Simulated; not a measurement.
Structure relaxation of TaW

The calculation used an electronic-structure code, DFT PBE, scalar-relativistic, plane waves, PAW. Cutoff 420 eV, Γ-centred k mesh, Gaussian smearing, no spin polarisation in the final step.

A relaxed cell is given with its space group left out.

```xyz
2
Lattice="1.5328 0.8849 4.3190 -1.5328 0.8849 4.3190 0.0000 -1.7699 4.3190" Properties=species:S:1:pos:R:3 pbc="T T T"
Ta    0.0000    0.0000    0.0000
W     0.0000    0.0000    6.4785
```

Energies over the elements count from the elements' standard structures at the same level, with no empirical corrections.

Task: What space group does it have?

Result: R-3m (No. 166). Conventional cell: a = 3.066 Å, c = 12.957 Å. Ta is coordinated by 6 W at 2.79 Å and 6 Ta at 3.07 Å; W is coordinated by 6 Ta at 2.79 Å and 6 W at 3.07 Å.

Task: What is its formation energy per atom?

Result: 0.33 eV/atom.

Task: Is it a metal?

Result: Yes, bands cross the Fermi level on the 24×24×24 mesh.

The final run used a 24×24×24 mesh on its 2-atom cell and 0.10 eV smearing. The k mesh leaves about 4 meV/atom of noise in metals. Spin–orbit coupling is left out. The cell came from a trial start, so TaW may not exist in this structure.

Cost: 3 runs of about 5.7 core-minutes in all, on Intel Xeon Platinum 8259CL (Skylake/Cascade Lake) (shared hosts).